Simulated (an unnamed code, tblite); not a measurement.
SnGe3Te4: GFN1-xTB, run from Python

These are simulated results from tblite 0.8.0, not measurements. The cell was built from a prototype and was relaxed with r2SCAN in plane waves (unnamed code). It may be hypothetical. All runs are without spin polarisation.

It is cubic, Pm-3m (No. 221); a = 6.082 Å in the conventional setting, 28.12 Å³ an atom. Ge is surrounded by 6 Te at 3.04 Å; Te is surrounded by 2 Sn at 3.04 Å and 4 Ge at 3.04 Å; Sn is surrounded by 6 Te at 3.04 Å; Te is surrounded by 6 Ge at 3.04 Å.

tblite solves periodic systems at the zone centre alone, so the script builds a cluster of 2×2×2 conventional cells (64 atoms), which folds in a coarse mesh of k points.

The script, run.py:

```python
import json
from ase import Atoms
from ase.build import make_supercell
from ase.units import Bohr, GPa, Hartree
from tblite.interface import Calculator

atoms = Atoms(['Ge', 'Te', 'Ge', 'Te', 'Ge', 'Te', 'Sn', 'Te'],
              cell=[[6.08190732, 0.0, 0.0], [0.0, 6.08190732, 0.0], [0.0, 0.0, 6.08190732]],
              scaled_positions=[[0.5, 0.0, 0.0], [0.0, 0.5, 0.5], [0.0, 0.5, 0.0], [0.5, 0.0, 0.5], [0.0, 0.0, 0.5], [0.5, 0.5, 0.0], [0.5, 0.5, 0.5], [0.0, 0.0, 0.0]],
              pbc=True)
cluster = make_supercell(atoms, [[2, 0, 0], [0, 2, 0], [0, 0, 2]])
calc = Calculator('GFN1-xTB', cluster.numbers, cluster.positions / Bohr, lattice=cluster.cell[:] / Bohr, periodic=cluster.pbc)
calc.set('temperature', 0.02 / Hartree)
calc.set('max-iter', 150)
res = calc.singlepoint()
levels = res.get('orbital-energies') * Hartree
nv = round(res.get('orbital-occupations').sum() / 2)
cells = len(cluster) // len(atoms)
out = {'energy_per_cell': res.get('energy') * Hartree / cells, 'homo': levels[nv - 1], 'lumo': levels[nv],
       'stress': (-res.get('virial') * Hartree / cluster.get_volume() / GPa).tolist(), 'charges': res.get('charges')[:len(atoms)].tolist(), 'electrons': 2 * nv / cells}
json.dump(out, open('results.json', 'w'))
for key, value in out.items():
    print(key, value)
```

Command: `python run.py`.

What it printed:

```
------------------------------------------------------------
  cycle        total energy    energy error   density error
------------------------------------------------------------
      1     -183.3860445510  -1.8284815E+02   2.3886619E-01
      2     -183.4111211649  -2.5076614E-02   2.4087382E-01
      3     -183.9257465234  -5.1462536E-01   7.9839361E-02
      4     -183.8713330507   5.4413473E-02   4.8589433E-02
      5     -183.9321540489  -6.0820998E-02   1.5496763E-02
      6     -183.9286996950   3.4543539E-03   1.1359723E-02
      7     -183.9346261065  -5.9264115E-03   6.3310370E-03
      8     -183.9349670102  -3.4090368E-04   2.5893304E-03
      9     -183.9355166994  -5.4968923E-04   1.1397518E-03
     10     -183.9355389159  -2.2216482E-05   1.2370567E-04
     11     -183.9355380903   8.2552449E-07   1.3479646E-04
     12     -183.9355387945  -7.0416030E-07   8.2753327E-05
     13     -183.9355389931  -1.9856381E-07   6.9763002E-06
------------------------------------------------------------

energy_per_cell -625.6426193925412
homo -8.53155344011387
lumo -8.531553440112347
stress [[-10.855687178405109, 6.893313645383574e-08, 6.893298418313893e-08], [6.893313643271279e-08, -10.855687178403524, 6.893288801777306e-08], [6.893298416377841e-08, 6.893288804483137e-08, -10.85568717841006]]
charges [0.07956215533760033, -0.09870196014480032, 0.07956215579939424, -0.09870196025801979, 0.07956215549180548, -0.09870196017621957, 0.14659489303538725, -0.08920680787793141]
electrons 40.0
```

The cycle table is in hartree for the whole cluster, and the lines after it are in eV (the energy for one cell). The printed stress is in GPa and positive in compression, and the pressure is its mean diagonal.

GFN1-xTB gives no gap at the points read. On the same cell, plane-wave PBE (unnamed code, 4×4×4 k points and the special points) gives no gap (an overlap of 0.05 eV at the points read) and r2SCAN no gap (an overlap of 0.13 eV at the points read); on shared hosts these took about 24 and 47 core-seconds on the 8-atom cell. Spin-orbit coupling, left out in all these runs, can cut or reorder the gap by tenths of an eV, up to about 1 eV with Pb or Bi.

The same script was run on cells scaled at fixed shape and fractional coordinates:

```
volume (Å³/atom)  energy (meV/atom)  pressure (GPa, positive in compression)  gap (eV)
           24.75             -179.1                                    -4.15      0.00
           26.43             -108.2                                    -8.97      0.00
           28.12                0.0                                   -10.86      0.00
           29.81              128.8                                   -13.99      0.00
           31.50              282.2                                   -14.58      0.00
```

The minimum lies beyond the smallest of these volumes.

xTB was fitted mostly to molecules, and a small cluster samples few k points, so gaps, pressures and kinks along a curve can be far from a solid's.

Spin-orbit coupling is left out, which matters wherever the heavy atoms make up the band edges.
